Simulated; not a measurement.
Recipe of this trial structure of Si2Sn5: random cell by space group and Wyckoff sites (P4mm, No. 99). The dimensions are guesses.

```xyz
7
Lattice="4.6957 0.0000 0.0000 0.0000 4.6957 0.0000 0.0000 0.0000 9.0639" Properties=species:S:1:pos:R:3 pbc="T T T"
Si    2.3479    2.3479    8.5732
Si    2.3479    2.3479    4.9599
Sn    0.0000    2.3479    1.5835
Sn    2.3479    0.0000    1.5835
Sn    0.0000    2.3479    6.5611
Sn    2.3479    0.0000    6.5611
Sn    2.3479    2.3479    1.4675
```

All numbers below come from an electronic-structure code, DFT PBE, scalar-relativistic, plane waves, PAW. Cutoff 420 eV, Gaussian smearing, Γ-centred meshes. Cell and atoms relax first on a coarse mesh, the cell is then made exact in the group found at 0.06 to 0.08 Å, and last on a converged mesh; the steps can't lower the symmetry of their start. No spin polarisation.

A guess keeps its type if space group and coordination stay and the shape of the cell changes little (axis ratios within about 15 %, angles within 6°); the volume may change.

Question: Will the relaxed cell still be of the starting type?

Answer: It doesn't keep its type. The symmetry stays P4mm (No. 99). The volume per atom grows by 8.0 %, from 28.6 to 30.8 Å³. The shortest distance goes from 1.96 Å (Si–Sn) to 2.65 Å (Si–Sn). The ratio c/a of the conventional cell changes by a factor of 1.17. Counting neighbours within 15 % of an atom's shortest distance, the start has Si 1/4, Sn 1/2/4 and the end Si 5/8, Sn 1/8. In detail, at the end around Si on its first site lie 8 Sn at 2.95–3.04 Å; Si on its second site has 1 Sn at 2.65 Å and 4 Sn at 2.82 Å; Sn on a site of symmetry 2mm is surrounded by 2 Si at 2.95 Å and 6 Sn at 3.15–3.23 Å; 2 more sites not described.

```
CELL_PARAMETERS angstrom
4.57391 0.00000 0.00000
0.00000 4.57391 0.00000
0.00000 0.00000 10.32010
ATOMIC_POSITIONS crystal
Si 0.50000 0.50000 0.92047
Si 0.50000 0.50000 0.56661
Sn 0.00000 0.50000 0.10050
Sn 0.50000 0.00000 0.10050
Sn 0.00000 0.50000 0.72713
Sn 0.50000 0.00000 0.72713
Sn 0.50000 0.50000 0.30982
```

The last run used an 8×8×4 mesh (in the run's order of axes) for its 7-atom cell and Gaussian smearing of 0.10 eV. Symmetry constrained the relaxation, so the result can be a saddle point. Another cell of the same search, in I4/mmm, lies 104 meV/atom lower, so this cell isn't the stable form at this level.

In counts of neighbours, a slash parts the counts of unlike sites.

Time and hardware: 4 of the runs behind this (PBE cell relaxation; inputs of 7 atoms) took 2.2 to 6.1 min of wall time each, on one thread of Intel Xeon Platinum 8259CL (Skylake/Cascade Lake). Launch command: `dft run input.yaml --threads 1 --pin off --max-ram 2560MiB --backend cpu --events-out ev --progress --plain --runs-dir out`. The hosts were shared with other jobs. The program was a development build.
